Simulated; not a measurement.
# What settings do to one calculation: Zn started on a Ga site in β-Ga2O3, 20 atoms, charge −1

unnamed code (PAW, plane waves), atoms fixed. The base input:

```yaml
crystal:
  lattice:
    - [12.277475, 0.000000, 0.000875]
    - [0.000000, 3.047256, 0.000000]
    - [-1.378590, 0.000000, 5.644573]
  atoms:
    - { symbol: Ga, position: [0.422744, 0.538008, 0.201649] }
    - { symbol: Ga, position: [0.150921, 0.504215, 0.301188] }
    - { symbol: Ga, position: [0.091530, 0.015477, 0.758336] }
    - { symbol: Ga, position: [0.908469, 0.004074, 0.194681] }
    - { symbol: Ga, position: [0.340036, 0.000972, 0.704883] }
    - { symbol: Ga, position: [0.592428, 0.518726, 0.803529] }
    - { symbol: Ga, position: [0.833301, 0.497817, 0.685952] }
    - { symbol: O, position: [0.335472, 0.500008, 0.913766] }
    - { symbol: O, position: [0.338422, 0.487611, 0.457412] }
    - { symbol: O, position: [0.999642, 0.478338, 0.714370] }
    - { symbol: O, position: [0.162177, 0.980914, 0.089855] }
    - { symbol: O, position: [0.815652, 0.022593, 0.865652] }
    - { symbol: O, position: [0.171215, 0.000808, 0.547985] }
    - { symbol: O, position: [0.824594, 0.948215, 0.437873] }
    - { symbol: O, position: [0.499655, 0.021215, 0.226704] }
    - { symbol: O, position: [0.510117, 0.971142, 0.745673] }
    - { symbol: O, position: [0.665664, 0.539018, 0.100231] }
    - { symbol: O, position: [0.676182, 0.568351, 0.566742] }
    - { symbol: O, position: [0.987338, 0.468063, 0.250080] }
    - { symbol: Zn, position: [0.660449, 0.968945, 0.312095] }
kpoints:
  mp_grid: { grid: [2, 2, 2], shift: [0.5, 0.5, 0.5] }
hamiltonian:
  xc: pbesol
total_charge: -1
scf:
  occupations: { method: fermi_dirac, width: 0.01 }
output:
  forces: true
  eigenvalues: true
  populations: true
  charged_corrections: { epsilon: 10.2 }
```

Command:

```sh
dft run in.yaml --threads 8 --pin off --max-ram 13300MiB --runs-dir r --events-out ev --progress --plain
```

It converged in 10 iterations and 3.3 s of wall time on 8 threads of a Neoverse-V1 processor, on a host shared with other runs; peak host memory 0.76 GiB; largest force component 4.74 eV/Å. The cutoff was the default, 420 eV. The base isn't a converged reference: it has few k points, and its atoms are unrelaxed. Each run below changes the keys shown and caps the iterations.

```csv
run,changed,ending,iterations,free energy less the base (meV per atom),rms change of forces (eV/Å),change of pressure (GPa),"wall time (s, shared host)"
1,"n_extra_bands 0, max_iter 60, total_charge -3",refused,–,–,–,–,–
2,"ecutrho_ratio 2, max_iter 80",converged,10,-9.7,0.013,–,2.6 CPU
3,"xc_grid 3 (2 is the default), xc pbe0, max_iter 80",converged,23,other zero,0.369,–,42 CPU
4,"ecutrho_ratio 3, max_iter 9",not converged,–,–,–,–,–
5,"occupations gaussian, width 0.001 eV, max_iter 80",converged,10,0.0,0.000,–,2.6 CPU
6,"width 0.03 eV, max_iter 80",converged,10,0.0,0.000,–,3.5 CPU
7,"dispersion d4, max_iter 80, total_charge -3",converged,13,other zero,1.391,–,3.3 CPU
8,"dispersion d3bj, accuracy high, max_iter 100",converged,15,other zero,0.002,–,3.6 CPU
9,"max_iter 4, dr2_threshold 1e-05",not converged,–,–,–,–,–
10,"dr2_threshold 1e-05, mixing algorithm anderson, max_iter 60",converged,8,0.0,0.000,–,3.3 CPU
```

«Other zero»: another functional, charge or dispersion term moves the zero of energy, so the difference says nothing of accuracy.

Runs with exact exchange count the iterations of all their loops.

Which changes leave the result alone, and which of the same physical model moves the forces most?

The forces move by under 0.002 eV/Å in runs 5, 6, 10. Run 2 (ecutrho_ratio 2, max_iter 80) moves them most among the runs with the same functional, charge and dispersion term, by 0.013 eV/Å.

Why did some runs give no result?

- run 1: inconsistent input (scf.n_extra_bands, scf.occupations.method): n_bands = 89 leaves no empty band above the 89 bands per channel that the deck's 178 electrons occupy, and the occupations search for the Fermi level (a smearing at a finite width, or …
- run 4: did not converge after 9 iterations: dr2 = 8.08e-7 (threshold 1.00e-7), under the density mixer `msr1`, which `scf.mixing.algorithm: auto` chose by the deck's other keys (type `scf.mixing.algorithm: msr1` to keep it);
- run 9: did not converge after 4 iterations: dr2 = 7.73e-3 (threshold 1.00e-5), under the density mixer `msr1`, which `scf.mixing.algorithm: auto` chose by the deck's other keys (type `scf.mixing.algorithm: msr1` to keep it);
